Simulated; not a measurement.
An input:

```yaml
crystal:
  lattice:
    - [0.0, 1.7096382509, 1.7096382509]
    - [1.7096382509, 0.0, 1.7096382509]
    - [1.7096382509, 1.7096382509, 0.0]
  atoms:
    - { symbol: Ni, position: [0.0, 0.0, 0.0] }
hamiltonian:
  xc: r2scan
  pseudopotentials:
    kind: paw
    paw:
      Ni: "pseudopotentials/Ni.paw"
basis:
  ecutwfc: 500
  fft_grid_basis: typed
kpoints:
  mp_grid: { grid: [25, 25, 25], shift: [0, 0, 0] }
magnetization:
  spin_polarized: false
scf:
  occupations: { method: fermi_dirac, width: 0.1 }
output:
  stress: true
```

and its output:

```
Engine: dft, x86_64-unknown-linux-gnu
Pseudopotentials: kind: paw
Pseudopotential: Ni, paw, valence charge 18, recommended cutoff 500 eV (meta_gga) 
Functional definition: r2SCAN
  parameter k0 = 0.174
  parameter k1 = 0.065
  parameter a1 = 4.9479
  exchange = r2scan_x(k0 = k0, k1 = k1, a1 = a1)
  correlation = r2scan_c
Crystal: 1 atoms, lattice volume = 9.994 Å³
Basis set: ecut = 500 eV, 259 PW (Γ), exchange–correlation on 72×72×72 points (64 copies of the dense FFT grid, shifted against one another)
Bands: 13, of which v1, the nominal top of the filled ones, is band 9 counted from 1 (8 counted from 0)
Symmetry: 48 space group operations
Space group: Fm-3m (ITA 225), of the structure as read, at distance tolerance 2.2e-5 Å
k-points: 455 of 15625
Non-local potential: Ni, projectors of the file, l = 0: 3, l = 1: 2, l = 2: 3, l = 3: 1
PAW form: soft (Blöchl's): semilocal exchange-correlation on the pseudo side does not see the compensation charge
PAW frozen core: Ni, regenerated for the run's functional (the file was generated under x = pbe(κ = 0.804, μ = 0.2195149727645171), c = pbe(β = 0.06672455060314922))
PAW one-centre angular grid: Ni, 590 points (default); XC on 160 Gauss nodes
Initial density: superposition of atomic densities (neutral atoms: chi_scale 0, normalization atom), corrected by the library's trained network
Initial wavefunctions: pseudopotential atomic-orbital guess
Functional: x = r2scan, c = r2scan; τ floored in thin density (d = 2e-4 eV/Å³)
SCF iter   1: F=—  HF=-5845.142959 eV  |F-HF|=—  |Δ(HF+E_count)|=         —  Δρ=1.98e-2  dr2=2.12e-2  dr2_τ=3.55e-2  ethr=1.77e-3  ⟨swp⟩=5.2  Hψ=31767  notcnv=0
SCF iter   2: F=—  HF=-5845.201711 eV  |F-HF|=—  |Δ(HF+E_count)|=   5.88e-2  Δρ=8.20e-3  dr2=2.56e-3  dr2_τ=3.09e-4  ethr=1.18e-4  ⟨swp⟩=2.6  Hψ=14694  notcnv=0
SCF iter   3: F=—  HF=-5845.201365 eV  |F-HF|=—  |Δ(HF+E_count)|=   3.46e-4  Δρ=9.44e-3  dr2=4.93e-3  dr2_τ=2.16e-5  ethr=1.42e-5  ⟨swp⟩=2.0  Hψ=11517  notcnv=0
SCF iter   4: F=—  HF=-5845.200931 eV  |F-HF|=—  |Δ(HF+E_count)|=   4.34e-4  Δρ=3.64e-3  dr2=7.43e-4  dr2_τ=1.53e-6  ethr=1.42e-5  ⟨swp⟩=2.0  Hψ=9491  notcnv=0
SCF iter   5: F=—  HF=-5845.200838 eV  |F-HF|=—  |Δ(HF+E_count)|=   9.32e-5  Δρ=2.11e-3  dr2=2.49e-4  dr2_τ=1.74e-6  ethr=4.13e-6  ⟨swp⟩=1.0  Hψ=6539  notcnv=0
SCF iter   6: F=—  HF=-5845.200801 eV  |F-HF|=—  |Δ(HF+E_count)|=   3.68e-5  Δρ=6.12e-4  dr2=2.21e-5  dr2_τ=2.35e-7  ethr=1.38e-6  ⟨swp⟩=1.2  Hψ=6167  notcnv=0
SCF iter   7: F=—  HF=-5845.200793 eV  |F-HF|=—  |Δ(HF+E_count)|=   7.98e-6  Δρ=6.63e-5  dr2=3.13e-7  dr2_τ=9.58e-9  ethr=1.23e-7  ⟨swp⟩=2.3  Hψ=8073  notcnv=0
SCF iter   8: F=-5845.200793 eV  HF=-5845.200793 eV  |F-HF|=7.61e-9  |Δ(HF+E_count)|=   6.22e-9  Δρ=1.50e-5  dr2=1.52e-8  dr2_τ=2.02e-10  ethr=5.56e-10  ⟨swp⟩=5.1  Hψ=22927  notcnv=0
SCF 1 converged in 8 iterations: F = -5845.200793 eV  dr2 = 1.52e-8
SCF converged after 8 iterations
Free energy (F): -5845.200793 eV
Harris-Foulkes:  -5845.200793 eV  (|F-HF|=7.61e-9)
Internal energy: -5845.122325 eV  (E = F + TS)
E sigma→0 (E₀):  -5845.161559 eV
Entropy (-TS):   -0.078468 eV (-78.468 meV/atom)
Fermi energy:    19.787536 eV
--- Per-component energies (eV) ---
  E_band       = -276.455016
  E_kinetic    = 283.880298
  E_local      = -3304.264241  (includes V_loc(G=0)·N_el)
  E_nonlocal   = 640.532684
  E_hartree    = 1386.595056
  E_xc         = -79.438535
  E_vxc        = -117.939047  (∫ρ·V_xc dr)
  E_paw        = -1644.184501  (= ΣΔE_a)
  E_vpaw       = -560.604092  (= ΣTr[D̂ρ^β])
  E_aug_tail   = 0.000255  (compensation charges beyond the density's cutoff)
  E_vtau       = 8.739759  (kinetic-family band-sum trace: ∫τ·v_τ [+ j·A + Jᵃ·Aᵃ] dr)
  E_ewald      = -3127.943271
  E_core_change = -0.300069  (= ΣΔE_core)
  E_smearing   = -0.078468  (= −TS)
  E_closure    = 0.000000  (closes the sum)
  Σ components = -5845.200793   (vs F -5845.200793, Δ=0.00e0)
--- Stress (GPa, compression-positive) ---
       10.387664       0.000000       0.000000
       -0.000000      10.387664       0.000000
        0.000000       0.000000      10.387664
  P = ⅓ Tr σ = 10.3877 GPa (103.877 kbar)
```

The r2SCAN equation of state behind this took 14 s (wall time) on one thread (processor not recorded). The program was a development build.
